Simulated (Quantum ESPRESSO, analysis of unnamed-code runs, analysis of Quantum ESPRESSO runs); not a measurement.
## Interstitial Mn in Si: charge-transition level against experiment (Quantum ESPRESSO)

Subject: interstitial Mn in Si. Wanted: its charge-transition level, in one set-up (PBE, JTH 2.0 PBE, 32-site cell, PBE lattice, k: the single point 1/4 1/4 1/4 then 2x2x2 shifted, dielectric constants 11.7 and 11.7 (handbook)). The model is a cell of 32 host atoms with 1 Mn put in. The level is the Fermi energy at which two charge states have equal formation energy, after a correction for the images of the charge. Other potentials or another program check that the number doesn't hang on one set of files.

Measured beforehand: (+1/0) level below the conduction-band bottom: 0.42 eV, by DLTS (quoted in “Electronic structure of transition-atom impurities in semiconductors: Substitutional 3d impurities in silicon”, 1983, A. Zunger and U. Lindefelt, quoting earlier work (1981)). The runs below try to reproduce this.

Program: Quantum ESPRESSO 7.5. Level of theory: Quantum ESPRESSO plane-wave DFT, PBE, JTH 2.0 PBE potentials; relaxation of all atoms of a defect supercell. Results are calculated unless marked as measured.

## (1) The structure

The cell holds 33 atoms: 32 Si and 1 Mn. Cell: a = 9.473 Å, b = 9.473 Å, c = 9.473 Å, α = 109.5°, β = 109.5°, γ = 109.5°. It derives from Si (space group Fd-3m). Nearest the centre at fractional (0.250, 0.250, 0.250): Mn33 at 0.02 Å, Si5 at 2.35 Å, Si6 at 2.38 Å, Si11 at 2.38 Å, Si2 at 2.38 Å, Si27 at 2.72 Å, Si21 at 2.72 Å, Si18 at 2.73 Å. The cell carries charge +1.

The host's primitive cell comes from a first run (Quantum ESPRESSO plane-wave DFT, PBE, JTH 2.0 PBE potentials; relaxation of cell and atoms of a defect-free cell): vectors of 3.867, 3.867 and 3.867 Å. That is 20.45 Å³ an atom, 2.1 % over the diffraction cell's volume. The supercell is built on it.

## (2) Relaxation, charge +1

Every later number rests on the structure around the defect, so the atoms are relaxed at the host's lattice first.

The input, pw.in:

```
&CONTROL
  calculation = 'relax'
  prefix = 'pwscf'
  outdir = './tmp'
  pseudo_dir = './pseudo'
  tprnfor = .true.
  disk_io = 'low'
  nstep = 70
  forc_conv_thr = 0.00078
  etot_conv_thr = 0.0001
/
&SYSTEM
  ibrav = 0
  nat = 33
  ntyp = 2
  ecutwfc = 36
  ecutrho = 216
  nbnd = 77
  occupations = 'smearing'
  smearing = 'fd'
  degauss = 0.00073499
  nspin = 2
  starting_magnetization(1) = 0.125
  starting_magnetization(2) = 0.0333
  tot_magnetization = 4
  tot_charge = 1
  nosym = .true.
/
&ELECTRONS
  conv_thr = 3d-08
  electron_maxstep = 100
  mixing_beta = 0.3
/
&IONS
  ion_dynamics = 'bfgs'
/
ATOMIC_SPECIES
Si    28.0850 Si.GGA_PBE-JTH.UPF
Mn    54.9380 Mn.GGA_PBE-JTH.UPF
CELL_PARAMETERS angstrom
  -5.4694086371    5.4694086371    5.4694086371
   5.4694086371   -5.4694086371    5.4694086371
   5.4694086371    5.4694086371   -5.4694086371
ATOMIC_POSITIONS crystal
Si     0.0011876981    0.0024841589    0.5018074749
Si    -0.0022548157    0.2492847745    0.2480525534
Si    -0.0002890265    0.5013355390   -0.0012177853
Si    -0.0016274374    0.7509077219    0.7495205949
Si     0.2503848346    0.0023365863    0.2503858013
Si     0.2518015371    0.2496962751   -0.0005026589
Si     0.2524208710    0.5012041543    0.7519499919
Si     0.2484511249    0.7508934631    0.4991610285
Si     0.4984697289    0.0001139028    0.0010141991
Si     0.4980099308    0.2475789223    0.7486258664
Si     0.5019204000    0.5016416540    0.4999280850
Si     0.4995950423    0.7507572787    0.2482388653
Si     0.7502046990   -0.0009272063    0.7478918093
Si     0.7519673344    0.2522557404    0.5007454875
Si     0.7509050368    0.5003082606    0.2523773994
Si     0.7496956049    0.7482893179   -0.0021671480
Si    -0.0001462045    0.0020359624    0.2513291994
Si    -0.0006106747    0.2476385302   -0.0003194446
Si     0.0001496156    0.5011040376    0.7522888793
Si    -0.0006338907    0.7483414818    0.4976266896
Si     0.2487040674    0.0000160510    0.0012896485
Si     0.2507549066    0.2482375275    0.7497463725
Si     0.2483735592    0.5001123935    0.4981053346
Si     0.2490797943    0.7515946056    0.2505988368
Si     0.4994768757   -0.0024225995    0.7486666181
Si     0.5014738025    0.2513061207    0.4992770697
Si     0.4988774791    0.4983538314    0.2506804990
Si     0.5024020512    0.7520132714    0.0016271855
Si     0.7479575361   -0.0016705118    0.4999030991
Si     0.7521034112    0.2502625411    0.2517653881
Si     0.7510698461    0.4987885095   -0.0010386960
Si     0.7499541358    0.7486382881    0.7512227217
Mn     0.2491669534    0.2478240515    0.2478821522
K_POINTS crystal
1
0.25 0.25 0.25 1.0
```

Run with:

```sh
OMP_NUM_THREADS=1 mpirun -n 4 pw.x -in pw.in > pw.out
```

The log of the run:

```text
This program is part of the open-source Quantum ESPRESSO suite
     for quantum simulation of materials; please cite
         "P. Giannozzi et al., J. Phys.:Condens. Matter 21 395502 (2009);
         "P. Giannozzi et al., J. Phys.:Condens. Matter 29 465901 (2017);
         "P. Giannozzi et al., J. Chem. Phys. 152 154105 (2020);
          URL
     in publications or presentations arising from this work. More details at

     file Si.GGA_PBE-JTH.UPF: wavefunction(s)  0S 0P renormalized
     file Mn.GGA_PBE-JTH.UPF: wavefunction(s)  3S 4S 0P 3D 0D renormalized

     Subspace diagonalization in iterative solution of the eigenvalue problem:
     a serial algorithm will be used

     --------------------
     sticks:   dense  smooth     PW     G-vecs:    dense   smooth      PW
     Min        1297     866    235                59149    32237    4561
     Max        1298     868    236                59152    32238    4562
     Sum        5189    3469    941               236601   128951   18245

     Using Slab Decomposition

     bravais-lattice index     =            0
     lattice parameter (alat)  =      17.9019  a.u.
     unit-cell volume          =    4416.4947 (a.u.)^3
     number of atoms/cell      =           33
     number of atomic types    =            2
     number of electrons       =       142.00 (up:  73.00, down:  69.00)
     number of Kohn-Sham states=           77
     kinetic-energy cutoff     =      36.0000  Ry
     charge density cutoff     =     216.0000  Ry
     scf convergence threshold =      3.0E-08
     mixing beta               =       0.3000
     number of iterations used =            8  plain     mixing
     energy convergence thresh.=      1.0E-04
     force convergence thresh. =      7.8E-04
     Exchange-correlation= SLA PW PBX PBC
                           (   1   4   3   4   0   0   0)
     nstep                     =           70

     celldm(1)=  17.901930  celldm(2)=   0.000000  celldm(3)=   0.000000
     celldm(4)=   0.000000  celldm(5)=   0.000000  celldm(6)=   0.000000

     crystal axes: (cart. coord. in units of alat)
               a(1) = (  -0.577350   0.577350   0.577350 )
               a(2) = (   0.577350  -0.577350   0.577350 )
               a(3) = (   0.577350   0.577350  -0.577350 )

     reciprocal axes: (cart. coord. in units 2 pi/alat)
               b(1) = ( -0.000000  0.866025  0.866025 )
               b(2) = (  0.866025 -0.000000  0.866025 )
               b(3) = (  0.866025  0.866025  0.000000 )

     PseudoPot. # 1 for Si read from file:
     Si.GGA_PBE-JTH.UPF
     Pseudo is Projector augmented-wave + core cor, Zval =  4.0
     Generated using ATOMPAW code
     Shape of augmentation charge: BESSEL
     Using radial grid of  988 points,  4 beta functions with:
                l(1) =   0
                l(2) =   0
                l(3) =   1
                l(4) =   1
     Q(r) pseudized with 0 coefficients

     PseudoPot. # 2 for Mn read from file:
     Mn.GGA_PBE-JTH.UPF
     Pseudo is Projector augmented-wave + core cor, Zval = 15.0
     Generated using ATOMPAW code
     Shape of augmentation charge: SINC**2
     Using radial grid of 1035 points,  6 beta functions with:
                l(1) =   0
                l(2) =   0
                l(3) =   1
                l(4) =   1
                l(5) =   2
                l(6) =   2
     Q(r) pseudized with 0 coefficients

     atomic species   valence    mass     pseudopotential
     Si                4.00    28.08500     Si( 1.00)
     Mn               15.00    54.93800     Mn( 1.00)

     Starting magnetic structure
     atomic species   magnetization
     Si              0.125
     Mn              0.033

     No symmetry found

   Cartesian axes

     site n.     atom                  positions (alat units)
         1        Si     tau(   1) = (   0.2904672   0.2889702  -0.2875987  )
         2        Si     tau(   2) = (   0.2884397  -0.0020132  -0.0005904  )
         3        Si     tau(   3) = (   0.2889100  -0.2903162   0.2899824  )
         4        Si     tau(   4) = (   0.8672123  -0.0017405  -0.0001387  )
         5        Si     tau(   5) = (   0.0013496   0.2877710   0.0013485  )
         6        Si     tau(   6) = (  -0.0015057   0.0009253   0.2898301  )
         7        Si     tau(   7) = (   0.5777736   0.2905034   0.0009671  )
         8        Si     tau(   8) = (   0.5782760  -0.0018945   0.2887811  )
         9        Si     tau(   9) = (  -0.2871403   0.2883114   0.2872718  )
        10        Si     tau(  10) = (   0.2876329   0.5768058  -0.0017534  )
        11        Si     tau(  11) = (   0.2884727   0.2887945   0.2907732  )
        12        Si     tau(  12) = (   0.2883294  -0.0016878   0.5785705  )
        13        Si     tau(  13) = (  -0.0018707   0.8654617   0.0008000  )
        14        Si     tau(  14) = (   0.0005969   0.5776142   0.2906829  )
        15        Si     tau(  15) = (   0.0010280   0.2903923   0.5766782  )
        16        Si     tau(  16) = (  -0.0020631  -0.0004393   0.8661132  )
[...]
25        Si     tau(  25) = (   0.1424711   0.7220147  -0.1452685  )
        26        Si     tau(  26) = (   0.1438234   0.4326921   0.1463599  )
        27        Si     tau(  27) = (   0.1444281   0.1450328   0.4310213  )
        28        Si     tau(  28) = (   0.1450526  -0.1431736   0.7232976  )
        29        Si     tau(  29) = (  -0.1441788   0.7214171   0.1422498  )
        30        Si     tau(  30) = (  -0.1443811   0.4350948   0.4333594  )
        31        Si     tau(  31) = (  -0.1462544   0.1450550   0.7222057  )
        32        Si     tau(  32) = (   0.4329589   0.4344783   0.4314941  )
        33        Mn     tau(  33) = (   0.1423395   0.1438902   0.1438231  )

     number of k points=     1  Fermi-Dirac smearing, width (Ry)=  0.0007
                       cart. coord. in units 2pi/alat
        k(    1) = (   0.4330127   0.4330127   0.4330127), wk =   1.0000000

     Dense  grid:   236601 G-vectors     FFT dimensions: (  90,  90,  90)

     Smooth grid:   128951 G-vectors     FFT dimensions: (  72,  72,  72)

     Check: negative core charge=   -0.000010
     Generating pointlists ...
     new r_m :   0.1017 (alat units)  1.8208 (a.u.) for type    1
     new r_m :   0.1018 (alat units)  1.8220 (a.u.) for type    2

     Initial potential from superposition of free atoms

     starting charge     142.9812, renormalised to     142.0000

     negative rho (up, down):  1.053E-01 8.168E-02
     Starting wfcs are  274 randomized atomic wfcs
     Checking if some PAW data can be deallocated...

[...]
atom   4 (R=0.102)  charge=  1.7688  magn=  0.0090
     atom   5 (R=0.102)  charge=  1.7814  magn=  0.0280
     atom   6 (R=0.102)  charge=  1.7813  magn=  0.0281
     atom   7 (R=0.102)  charge=  1.7676  magn=  0.0070
     atom   8 (R=0.102)  charge=  1.7681  magn=  0.0069
     atom   9 (R=0.102)  charge=  1.7703  magn=  0.0086
     atom  10 (R=0.102)  charge=  1.7687  magn=  0.0090
     atom  11 (R=0.102)  charge=  1.7814  magn=  0.0282
     atom  12 (R=0.102)  charge=  1.7685  magn=  0.0089
     atom  13 (R=0.102)  charge=  1.7682  magn=  0.0070
     atom  14 (R=0.102)  charge=  1.7702  magn=  0.0085
     atom  15 (R=0.102)  charge=  1.7699  magn=  0.0085
     atom  16 (R=0.102)  charge=  1.7682  magn=  0.0070
[...]
atom  26 (R=0.102)  charge=  1.7646  magn=  0.0119
     atom  27 (R=0.102)  charge=  1.7648  magn=  0.0116
     atom  28 (R=0.102)  charge=  1.7679  magn=  0.0058
     atom  29 (R=0.102)  charge=  1.7676  magn=  0.0059
     atom  30 (R=0.102)  charge=  1.7702  magn=  0.0187
     atom  31 (R=0.102)  charge=  1.7675  magn=  0.0059
     atom  32 (R=0.102)  charge=  1.7709  magn=  0.0106
     atom  33 (R=0.102)  charge= 13.0085  magn=  2.8377

     End of self-consistent calculation

 ------ SPIN UP ------------

          k = 0.4330 0.4330 0.4330 ( 16100 PWs)   bands (ev):

   -73.7754 -42.7250 -42.4909 -42.4807  -4.8910  -4.6114  -4.5969  -4.5962
    -2.9474  -2.9235  -2.9074  -2.9063  -2.7761  -2.7757  -2.7405  -2.7299
    -2.7286  -2.6469  -2.6460  -2.6401  -0.1259  -0.1061  -0.0997  -0.0985
    -0.0259  -0.0246   0.0459   0.0626   0.0638   0.1556   0.1565   0.1615
     2.3412   2.3601   2.3663   2.3673   2.6048   2.6067   2.6523   2.7643
     2.7930   2.7931   2.9380   2.9386   2.9527   2.9755   2.9807   2.9815
     3.8204   3.8678   3.8702   3.8774   3.8790   4.2365   4.2374   4.2482
     4.2986   4.2997   4.3059   4.3670   4.6437   4.7633   4.7663   5.0338
     5.0362   5.7185   5.7194   5.7231   5.9196   5.9710   5.9750   6.2317
     6.2327   7.5261   7.8900   7.9102   7.9107

 ------ SPIN DOWN ----------

          k = 0.4330 0.4330 0.4330 ( 16100 PWs)   bands (ev):

   -70.5775 -39.4696 -39.4144 -39.4115  -4.8180  -4.5800  -4.5673  -4.5668
    -2.8872  -2.8720  -2.8463  -2.8452  -2.7302  -2.7299  -2.7116  -2.7058
    -2.7045  -2.6327  -2.6318  -2.6261  -0.0580  -0.0244  -0.0232  -0.0164
     0.0487   0.0500   0.0841   0.0894   0.0904   0.1752   0.1760   0.1786
     2.4621   2.4640   2.4645   2.4775   2.7222   2.8354   2.8369   2.8425
     2.8529   2.8531   3.0008   3.0016   3.0030   3.0078   3.0082   3.0091
     4.0564   4.0583   4.0589   4.1171   4.1191   4.3003   4.3008   4.3017
     4.3172   4.3182   4.3239   4.3783   5.3722   5.3730   5.4050   5.5003
     5.5027   5.7477   5.7482   5.7491   6.8641   6.8648   7.0030   7.5403
     7.5462   7.7552   7.9593   7.9632   7.9644

     the spin up/dw Fermi energies are     6.7841    6.8645 ev

!    total energy              =   -1781.96978694 Ry
     total all-electron energy =     -1781.969787 Ry
     estimated scf accuracy    <          2.2E-10 Ry
     smearing contrib. (-TS)   =      -0.00101869 Ry
     internal energy E=F+TS    =   -1781.96876825 Ry

     The total energy is F=E-TS. E is the sum of the following terms:
     one-electron contribution =    -157.30135312 Ry
     hartree contribution      =     132.53741350 Ry
     xc contribution           =    -168.97009124 Ry
     ewald contribution        =    -331.61560994 Ry
     one-center paw contrib.   =   -1256.61912745 Ry

     total magnetization       =     4.00 Bohr mag/cell
     absolute magnetization    =     4.41 Bohr mag/cell

     convergence has been achieved in  17 iterations

     negative rho (up, down):  9.279E-02 9.262E-02

     Forces acting on atoms (cartesian axes, Ry/au):

     atom    1 type  1   force =    -0.00008156    0.00022144    0.00023418
     atom    2 type  1   force =     0.00037701    0.00010141    0.00001578
     atom    3 type  1   force =     0.00032031    0.00002566    0.00024601
     atom    4 type  1   force =     0.00002946   -0.00040627   -0.00040492
     atom    5 type  1   force =     0.00038020   -0.00028490    0.00011248
     atom    6 type  1   force =     0.00056911    0.00009011   -0.00034494
     atom    7 type  1   force =    -0.00000613    0.00002080   -0.00013194
     atom    8 type  1   force =    -0.00015276   -0.00019314    0.00059441
     atom    9 type  1   force =    -0.00023374    0.00006804    0.00040796
     atom   10 type  1   force =     0.00044515    0.00014081   -0.00028071
     atom   11 type  1   force =    -0.00027821   -0.00025488   -0.00033332
     atom   12 type  1   force =     0.00049270   -0.00029872    0.00004109
     atom   13 type  1   force =    -0.00007297   -0.00028092    0.00024330
     atom   14 type  1   force =    -0.00023637   -0.00018681    0.00019363
     atom   15 type  1   force =    -0.00020395    0.00027254    0.00021135
     atom   16 type  1   force =    -0.00041692   -0.00029010    0.00021446
[...]
atom   26 type  1   force =     0.00005159    0.00036758   -0.00020179
     atom   27 type  1   force =    -0.00013013    0.00005949    0.00043685
     atom   28 type  1   force =     0.00017281   -0.00004353   -0.00030621
     atom   29 type  1   force =    -0.00041914    0.00018506   -0.00008474
     atom   30 type  1   force =     0.00024024   -0.00034353   -0.00034063
     atom   31 type  1   force =    -0.00005615    0.00003881    0.00014789
     atom   32 type  1   force =    -0.00024472    0.00003923   -0.00001373
     atom   33 type  2   force =     0.00022518   -0.00014715   -0.00035085

     Total force =     0.002467     Total SCF correction =     0.000017
     Energy error            =      2.0E-05 Ry
     Gradient error          =      5.9E-04 Ry/Bohr

     bfgs converged in  12 scf cycles and  11 bfgs steps
     (criteria: energy <  1.0E-04 Ry, force <  7.8E-04 Ry/Bohr)

     End of BFGS Geometry Optimization

     Final energy             =   -1781.9697869364 Ry

     File ./tmp/pwscf.bfgs deleted, as requested
Begin final coordinates

ATOMIC_POSITIONS (crystal)
Si              -0.0004257970       -0.0004980318        0.4991156429
Si              -0.0107070443        0.2495942598        0.2492419895
Si              -0.0002655542        0.4990306315       -0.0008695981
Si              -0.0005236857        0.7491779140        0.7490138803
Si               0.2518585576       -0.0060769936        0.2500416468
Si               0.2519649449        0.2500305173       -0.0063894426
Si               0.2505870063        0.5006943345        0.7494634090
Si               0.2501225239        0.7495305206        0.5005221794
Si               0.4988039845       -0.0012953460       -0.0012350411
Si               0.5002677417        0.2497249122        0.7505108294
Si               0.5082330002        0.5064468364        0.5062269825
Si               0.5001927984        0.7509024356        0.2497639817
Si               0.7504519716        0.0007044364        0.7502115652
Si               0.7504641208        0.2502103184        0.5014943764
Si               0.7500914779        0.5013700062        0.2499237825
Si               0.7508325514        0.7502357438        0.0011680668
[...]
Si               0.5015256757        0.2501774102        0.5022101628
Si               0.5013357807        0.5025167200        0.2499893019
Si               0.5005563301        0.7501027646       -0.0001903135
Si               0.7502254573        0.0001403588        0.5000377113
Si               0.7420382282        0.2501139052        0.2500418479
Si               0.7503350251        0.4997592112       -0.0001044784
Si               0.7549189002        0.7554075069        0.7555853651
Mn               0.2488909267        0.2503099397        0.2499450532
End final coordinates

=------------------------------------------------------------------------------=
   JOB DONE.
=------------------------------------------------------------------------------=
```

Run time: 15 min. Hardware: 4 MPI ranks of Intel Xeon Platinum 8488C (Sapphire Rapids), shared host; peak memory 1.4 GiB.

Relaxation path:

```
step  energy less that of the first step (eV)
   0                                   0.0000
   1                                  -0.1041
   2                                  -0.1721
   3                                  -0.1997
   4                                  -0.2111
   5                                  -0.2212
   6                                  -0.2256
   7                                  -0.2267
   8                                  -0.2277
   9                                  -0.2286
  10                                  -0.2289
  11                                  -0.2292
```

The atoms that moved most (Å):

| atom | dx | dy | dz | length |
| --- | --- | --- | --- | --- |
| Si30 | 0.045 | -0.064 | -0.046 | 0.091 |
| Si2 | 0.054 | -0.041 | -0.051 | 0.085 |
| Si5 | -0.056 | 0.052 | -0.036 | 0.085 |
| Si24 | -0.043 | 0.036 | -0.033 | 0.064 |
| Si6 | -0.031 | -0.033 | 0.035 | 0.057 |
| Si22 | -0.012 | -0.045 | 0.032 | 0.057 |
| Si11 | 0.026 | 0.043 | 0.026 | 0.057 |
| Si32 | 0.034 | 0.014 | 0.040 | 0.054 |

The relaxed structure:

```
CELL_PARAMETERS angstrom
-5.46941 5.46941 5.46941
5.46941 -5.46941 5.46941
5.46941 5.46941 -5.46941
ATOMIC_POSITIONS crystal
Si 0.99957 0.99950 0.49912
Si 0.98929 0.24959 0.24924
Si 0.99973 0.49903 0.99913
Si 0.99948 0.74918 0.74901
Si 0.25186 0.99392 0.25004
Si 0.25196 0.25003 0.99361
Si 0.25059 0.50069 0.74946
Si 0.25012 0.74953 0.50052
Si 0.49880 0.99870 0.99876
Si 0.50027 0.24972 0.75051
Si 0.50823 0.50645 0.50623
Si 0.50019 0.75090 0.24976
Si 0.75045 0.00070 0.75021
Si 0.75046 0.25021 0.50149
Si 0.75009 0.50137 0.24992
Si 0.75083 0.75024 0.00117
Si 0.00000 0.00142 0.25008
Si 0.99992 0.24991 0.00082
Si 0.00066 0.50009 0.74994
Si 0.00025 0.75010 0.49978
Si 0.24891 0.99769 0.99766
Si 0.24962 0.25005 0.74451
Si 0.24838 0.49837 0.49805
Si 0.24935 0.74472 0.24995
Si 0.50015 0.99968 0.74995
Si 0.50153 0.25018 0.50221
Si 0.50134 0.50252 0.24999
Si 0.50056 0.75010 0.99981
Si 0.75023 0.00014 0.50004
Si 0.74204 0.25011 0.25004
Si 0.75034 0.49976 0.99990
Si 0.75492 0.75541 0.75559
Mn 0.24889 0.25031 0.24995
```

Neighbours of Mn33 at the end:

```
atom  distance (Å)
Si11         2.437
 Si6         2.437
 Si5         2.439
 Si2         2.455
Si23         2.717
Si18         2.722
Si17         2.723
Si27         2.760
Si21         2.762
Si26         2.762
```

Numbers from this step:

```
total moment                          : 4.000 μB
integral of the absolute spin density : 4.407 μB
```

From the first step to the last the energy fell by 0.229 eV, and the largest move was 0.09 Å (Si30).

(Part 1 of 4 ends here.)

[Logs are printed without paths, hosts, clocks, repeated set-up lines and the standing remarks that a program may print on its own settings, such as how far it seeks lower states.]

[Hosts, paths, dates, database ids (printed as entryN), source tags and the programs' standing remarks are cut or masked in the printed files.]

[For some hosts the program warned that the k-mesh of the response run may be too coarse for force constants and the static dielectric constant; such warnings are not shown here.]
